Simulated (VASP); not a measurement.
# AlAs (P6_3/mmc) in VASP: further runs, part 2 of 2

VASP 6.6.1. Earlier steps stand in the parts before.

### 3 Single point, PBE

INCAR

```
SYSTEM = AlAs
PREC = Accurate
ENCUT = 520
EDIFF = 1E-6
ISMEAR = -1
SIGMA = 0.02
LREAL = .FALSE.
LASPH = .TRUE.
NELM = 100
ALGO = Fast
ISIF = 2
LWAVE = .FALSE.
LCHARG = .FALSE.
GGA = PE
NBANDS = 16
```

KPOINTS

```
regular mesh
0
G
  6 6 4
  0 0 0
```

POSCAR

```
AlAs
1.0
    3.7579708945      0.0000000000      0.0000000000
   -1.8789854473      3.2544982613      0.0000000000
    0.0000000000      0.0000000000      5.9068880427
Al As
2 2
Direct
    0.0000000000      0.0000000000      0.0000000000
    0.0000000000      0.0000000000      0.5000000000
    0.3333333333      0.6666666667      0.2500000000
    0.6666666667      0.3333333333      0.7500000000
```

Potentials or basis: VASP PAW PBE potentials, release 64 (Al, As).

On the command line:

```console
cat potpaw_PBE.64/Al/POTCAR potpaw_PBE.64/As/POTCAR > POTCAR
mpirun -np 1 vasp_std > vasp.out
```

OUTCAR:

```text
SYSTEM = AlAs
   PREC = Accurate
   ENCUT = 520
   EDIFF = 1E-6
   ISMEAR = -1
   LREAL = .FALSE.
   LASPH = .TRUE.
   NELM = 100
   ISIF = 2
   GGA = PE

 ion  position               nearest neighbor table
   1  0.000  0.000  0.000-   3 2.62   4 2.62   4 2.62   3 2.62   4 2.62   3 2.62   2 2.95   2 2.95

   2  0.000  0.000  0.500-   3 2.62   4 2.62   4 2.62   3 2.62   4 2.62   3 2.62   1 2.95   1 2.95

   3  0.333  0.667  0.250-   1 2.62   2 2.62   1 2.62   2 2.62   1 2.62   2 2.62
   4  0.667  0.333  0.750-   1 2.62   2 2.62   1 2.62   2 2.62   1 2.62   2 2.62

  LATTYP: Found a hexagonal cell.
 ALAT       =     3.7579708945
 C/A-ratio  =     1.5718291090

  Lattice vectors:

 A1 = (   3.7579708945,   0.0000000000,   0.0000000000)
 A2 = (  -1.8789854473,   3.2544982613,   0.0000000000)
 A3 = (   0.0000000000,   0.0000000000,   5.9068880427)

Analysis of symmetry for initial positions (statically):
=====================================================================
 Subroutine PRICEL returns:
 Original cell was already a primitive cell.

[... 176 lines left out ...]
 cond. band min:       6.6789244606   @ k =   0.1667   0.0000   0.0000
 fundamental gap:      0.1478568611
 Fermi energy:         6.5378061562

 k-point     1 :       0.0000    0.0000    0.0000
  band No.  band energies     occupation
      1      -6.8115      2.00000
      2      -4.3437      2.00000
      3      -0.5951      2.00000
      4       6.0282      2.00000
      5       6.0282      2.00000
      6       6.1909      2.00000
[... 376 lines left out ...]
      3       0.1633      2.00000
      4       0.1633      2.00000
      5       1.3920      2.00000
      6       1.3920      2.00000
[... 8 lines left out ...]
     15      14.7086      0.00000
     16      14.7102      0.00000

------------------------ aborting loop because EDIFF is reached ----------------------------------------

  FORCE on cell =-STRESS in cart. coord.  units (eV):
  Direction    XX          YY          ZZ          XY          YZ          ZX
  --------------------------------------------------------------------------------------
  -------------------------------------------------------------------------------------
  Total        1.0163305      1.0163305      1.6161922     -0.0000000      0.0000000      0.0000000
  in kB       22.5397630     22.5397630     35.8432517     -0.0000000      0.0000000      0.0000000
  external PRESSURE =      26.9742592 kB  Pullay stress =       0.0000000 kB

 VOLUME and BASIS-vectors are now :
 -----------------------------------------------------------------------------
  energy-cutoff  :      520.00
  volume of cell :       72.24
      direct lattice vectors                 reciprocal lattice vectors
     3.757970895  0.000000000  0.000000000     0.266101050  0.153633513  0.000000000
    -1.878985447  3.254498261  0.000000000     0.000000000  0.307267025  0.000000000
     0.000000000  0.000000000  5.906888043     0.000000000  0.000000000  0.169293881

 POSITION                                       TOTAL-FORCE (eV/Angst)
 -----------------------------------------------------------------------------------
      0.00000      0.00000      0.00000        -0.000000      0.000000      0.000000
      0.00000      0.00000      2.95344        -0.000000      0.000000      0.000000
     -0.00000      2.16967      1.47672         0.000000      0.000000      0.000000
      1.87899      1.08483      4.43017        -0.000000     -0.000000     -0.000000
 -----------------------------------------------------------------------------------
    total drift:                                0.000000     -0.000000     -0.000000

  FREE ENERGIE OF THE ION-ELECTRON SYSTEM (eV)
  ---------------------------------------------------
  free  energy   TOTEN  =       -17.7461992328 eV

  energy  without entropy=      -17.7439074528  energy(sigma->0) =      -17.74505334
```

OSZICAR:

```text
N       E                     dE             d eps       ncg     rms          rms(c)
DAV:   1     0.368293232400E+02    0.36829E+02   -0.57295E+03   672   0.800E+02
DAV:   2    -0.152927116255E+02   -0.52122E+02   -0.47188E+02   912   0.129E+02
DAV:   3    -0.179639584732E+02   -0.26712E+01   -0.26530E+01   880   0.279E+01
DAV:   4    -0.179863396391E+02   -0.22381E-01   -0.22379E-01   824   0.303E+00
DAV:   5    -0.179867072830E+02   -0.36764E-03   -0.36764E-03   880   0.401E-01    0.403E+00
RMM:   6    -0.177755868510E+02    0.21112E+00   -0.20695E-01   674   0.180E+00    0.234E+00
RMM:   7    -0.177476513650E+02    0.27935E-01   -0.11489E-01   715   0.147E+00    0.748E-01
RMM:   8    -0.177460574445E+02    0.15939E-02   -0.86109E-03   733   0.602E-01    0.109E-01
RMM:   9    -0.177461406445E+02   -0.83200E-04   -0.64606E-04   787   0.195E-01    0.702E-02
RMM:  10    -0.177461963398E+02   -0.55695E-04   -0.14779E-04   771   0.833E-02    0.423E-02
RMM:  11    -0.177461986565E+02   -0.23167E-05   -0.27247E-05   817   0.371E-02    0.379E-03
RMM:  12    -0.177461992328E+02   -0.57635E-06   -0.57979E-06   813   0.173E-02
   1 F= -.17746199E+02 E0= -.17745053E+02  d E =-.229178E-02
```

stdout:

```text
POSCAR found type information on POSCAR AlAs
 POSCAR found :  2 types and       4 ions
 scaLAPACK will be used
 LDA part: xc-table for (Slater+PW92), standard interpolation
 POSCAR, INCAR and KPOINTS ok, starting setup
 FFT: planning ... GRIDC
 FFT: planning ... GRID_SOFT
 FFT: planning ... GRID
 WAVECAR not read
 entering main loop
```

Run time: 19 s. Hardware: 1 thread of Intel Xeon Platinum 8488C (Sapphire Rapids), shared host; peak memory 0.18 GiB.

Results:

| Item | Value |
| --- | --- |
| Free energy | -17.7462 eV |
| Pressure | 2.7 GPa |
| Band gap on the k mesh | none (metal or under the smearing width) |

Stress tensor (GPa, compression positive):
```
2.25 0.00 0.00
0.00 2.25 0.00
0.00 0.00 3.58
```

Levels at points of the mesh, in eV from the Fermi level:
```
           k point  band 5  band 6  band 7  band 8  band 9  band 10  band 11  band 12
(0.00, 0.00, 0.00)   -0.51   -0.35   -0.35    0.81    1.25     2.24     5.13     5.13
(0.50, 0.00, 0.00)   -4.13   -3.45   -2.86   -0.36    1.13     1.86     2.81     3.21
(0.00, 0.00, 0.50)   -0.33   -0.33   -0.33   -0.33    2.12     2.12     4.04     4.04
(0.50, 0.00, 0.50)   -1.97   -1.97   -1.94   -1.94    1.13     1.13     3.05     3.05
```
